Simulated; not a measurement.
Single point with PBE, no spin polarisation. Cutoff 420 eV, PAW datasets, 5×5×8 Γ-centred k mesh, fermi-dirac filling (width 0.0134 eV).

Computed maps in the lattice plane spanned by a (left to right, 5.74 Å, 17 points from zero) and b (bottom to top, 5.73 Å, 17 points from zero), 97° apart, at height 0.000 along c. The fields are smooth PAW ones with compensation charges, not the true ones near nuclei.

Valence density. Digits on a logarithmic scale: 0 up to 0.03 e/Å³, each further digit a factor of 1.6, 9 from 1.3 e/Å³ up:
```
76555556775433457
66789865554333345
57999975433333334
59999985333333334
69999985333333334
58999964444333333
46898655665433333
34555446886433333
33333346886445554
43333345665568986
53333334444699998
64333333335899999
54333333335899999
54333333345799997
65433334555689876
77543345776555556
97544446886444457
```

ELF. Ten even steps from '0' (0.10) to '9' (1.00):
```
98200027998200159
51122102673000026
11355310110000012
02588420000000001
13587420000000000
02454311342100000
01222104897310000
00000038999510000
00000159998300000
00000137984012221
00000012431134542
10000000000247853
01000000000248852
12100000110135531
56200003762012211
99510028997200028
99610039999300169
```

Q: The cell is CdH2Pb. Which atoms lie within 0.2 Å of this plane, and where (fractions of a and b)?

A: H at (0.00, 0.00), H at (0.50, 0.00), H at (0.50, 0.50), Cd at (0.20, 0.74), Cd at (0.80, 0.26). The whole cell:
```xyz
8
Lattice="5.7435 0.0000 0.0000 -0.7033 5.6868 0.0000 0.0000 0.0000 3.4586" Properties=species:S:1:pos:R:3 pbc="T T T"
H     0.0000    0.0000    0.0000
Pb    1.4113    1.3136    1.7293
Pb    3.6290    4.3731    1.7293
H     2.8718    0.0000    0.0000
H    -0.3516    2.8434    1.7293
H     2.5201    2.8434    0.0000
Cd    0.6311    4.1855    0.0000
Cd    4.4092    1.5013    0.0000
```

Origin: a known structure type with other elements, at an estimated volume, so it need not be a known compound.

Timing: the run behind this (8 atoms in its input) needed 83 s of wall time on one thread (processor not recorded). The program was a development build.
